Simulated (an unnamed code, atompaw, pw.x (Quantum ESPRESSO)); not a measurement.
From atom to crystal: PAW (atompaw) potential for Pa

- Element: protactinium
- Generator: atompaw 4.2.0.5
- Type: PAW
- Functional: PBE
- Relativity: scalar-relativistic
- Frozen core: [Xe] 4f14
- Valence charge: 23
- Reference configuration: 5d10 5f2 6s2 6p6 6d1 7s2 7p0
- Partial waves: 6s (bound): rc 1.80 bohr; 7s (bound): rc 2.20 bohr; 6p (bound): rc 2.45 bohr; 7p (bound, empty): rc 3.00 bohr; 5d (bound): rc 1.70 bohr; 6d (bound): rc 3.00 bohr; 5f (bound): rc 3.00 bohr; 5f channel at 0.95 Ry: rc 3.00 bohr
- Local potential: bessel scheme, radius 1.95 bohr
- Core correction: smooth core density matched at 2.10 bohr
- Augmentation charge: besselshape compensation charge, radius 2.30 bohr; PAW radius 3.00 bohr; waves and projectors: custom polynom vanderbiltortho

Atomic tests: cutoffs needed: 60 Ry and 100 Ry (the cutoffs (Ry, on a coarse ladder) from which the occupation-weighted sum of valence levels, in a spherical-Bessel basis at the reference potential, stays within 10 and 1 mRy of its value at 400 Ry); ghost test: no extra level below or beside the all-electron valence levels (s, p, d, f tested) (spherical-Bessel basis up to 400 Ry, 20 bohr box); lowest eigenvalue of the overlap operator: 0.09 (s channel).

Crystal test: bcc Pa in pw.x 7.5, no spin, 13³ k-points, Fermi–Dirac smearing 0.01 Ry, cutoffs 120/900 Ry. The reference is all-electron LAPW (unnamed code) with the same functional, mesh and smearing; V0 and B0 come from Birch–Murnaghan fits to the pressures at five volumes. Errors are pseudo minus all-electron; Δ is the rms difference of the E(V) curves that follow from these fits, minima aligned, over ±6 % about the mean V0. Mesh and smearing are coarse, so the numbers serve the comparison and aren't converged zero-temperature values; the lattice is a test structure that the element need not adopt.

All-electron: a0 = 3.683 Å (V0 = 24.98 Å³/atom), B0 = 88.9 GPa.

**Question.** How far does the potential miss the all-electron equation of state?

**Answer.** mean pressure error (GPa): +0.60; a0 (Å): 3.692; a0 error (%): +0.23; B0 error (%): +3.1; Δ (meV/atom): 3.5.

```
V (Å³/atom)  P all-electron (GPa)  P pseudo (GPa)
     23.947                  4.08            4.93
     24.577                  1.51            2.20
     25.207                 -0.78           -0.17
     25.837                 -2.81           -2.33
     26.467                 -4.60           -4.26
```

Input at the middle volume:

```
&control
  calculation='scf', prefix='x', pseudo_dir='./', outdir='./tmp', tstress=.true., disk_io='none'
/
&system
  ibrav=0, nat=1, ntyp=1, ecutwfc=120, ecutrho=900, nbnd=20,
  occupations='smearing', smearing='fd', degauss=0.01
/
&electrons
  conv_thr=1e-09, mixing_beta=0.4, electron_maxstep=70
/
ATOMIC_SPECIES
Pa 1.0 Pa.UPF
CELL_PARAMETERS angstrom
  -1.84708575 1.84708575 1.84708575
  1.84708575 -1.84708575 1.84708575
  1.84708575 1.84708575 -1.84708575
ATOMIC_POSITIONS crystal
Pa 0.0000 0.0000 0.0000
K_POINTS automatic
13 13 13 0 0 0
```

```bash
pw.x < Pa.scf.in > Pa.scf.out
```

Lines of the output:

```
Message from routine setup:
     using ibrav=0 with symmetry is DISCOURAGED, use correct ibrav instead
     lattice parameter (alat)  =       6.0457  a.u.
     unit-cell volume          =     170.1053 (a.u.)^3
     number of electrons       =        23.00
     number of Kohn-Sham states=           20
     kinetic-energy cutoff     =     120.0000  Ry
     charge density cutoff     =     900.0000  Ry
     scf convergence threshold =      1.0E-09
     Exchange-correlation= SLA PW PBX PBC
     number of k points=    84  Fermi-Dirac smearing, width (Ry)=  0.0100
     iteration #  1     ecut=   120.00 Ry     beta= 0.40
     total energy              =   -1273.60226208 Ry
     estimated scf accuracy    <       0.68659221 Ry
     iteration #  2     ecut=   120.00 Ry     beta= 0.40
     total energy              =   -1273.70864949 Ry
     estimated scf accuracy    <       0.00076936 Ry
     iteration #  3     ecut=   120.00 Ry     beta= 0.40
     total energy              =   -1273.71340736 Ry
     estimated scf accuracy    <       0.00199940 Ry
     iteration #  4     ecut=   120.00 Ry     beta= 0.40
     total energy              =   -1273.71369087 Ry
     estimated scf accuracy    <       0.00075833 Ry
     iteration #  5     ecut=   120.00 Ry     beta= 0.40
     total energy              =   -1273.71371860 Ry
     estimated scf accuracy    <       0.00018357 Ry
     iteration #  6     ecut=   120.00 Ry     beta= 0.40
     total energy              =   -1273.71374845 Ry
     estimated scf accuracy    <       0.00001776 Ry
     iteration #  7     ecut=   120.00 Ry     beta= 0.40
     total energy              =   -1273.71375558 Ry
     estimated scf accuracy    <       0.00000475 Ry
     iteration #  8     ecut=   120.00 Ry     beta= 0.40
     total energy              =   -1273.71375518 Ry
     estimated scf accuracy    <       0.00000133 Ry
     iteration #  9     ecut=   120.00 Ry     beta= 0.40
     total energy              =   -1273.71375567 Ry
     estimated scf accuracy    <       0.00000027 Ry
     iteration # 10     ecut=   120.00 Ry     beta= 0.40
     total energy              =   -1273.71375568 Ry
     estimated scf accuracy    <       0.00000008 Ry
     iteration # 11     ecut=   120.00 Ry     beta= 0.40
     total energy              =   -1273.71375570 Ry
     estimated scf accuracy    <       0.00000003 Ry
     iteration # 12     ecut=   120.00 Ry     beta= 0.40
     total energy              =   -1273.71375570 Ry
     estimated scf accuracy    <          5.2E-09 Ry
     iteration # 13     ecut=   120.00 Ry     beta= 0.40
     total energy              =   -1273.71375570 Ry
     estimated scf accuracy    <          2.3E-09 Ry
     iteration # 14     ecut=   120.00 Ry     beta= 0.40
     the Fermi energy is    24.1851 ev
!    total energy              =   -1273.71375570 Ry
     estimated scf accuracy    <          4.0E-11 Ry
     smearing contrib. (-TS)   =      -0.01287840 Ry
     convergence has been achieved in  14 iterations
          total   stress  (Ry/bohr**3)                   (kbar)     P=       -1.66
     Message from routine punch:
     Nothing written, as per user request (disk_io='none')
```

The run at the middle volume (84 k-points, 14 iterations) took about 3 min on one core of a shared host (Intel(R) Xeon(R) 6975P-C, 192 threads, 378 GiB, load 114).
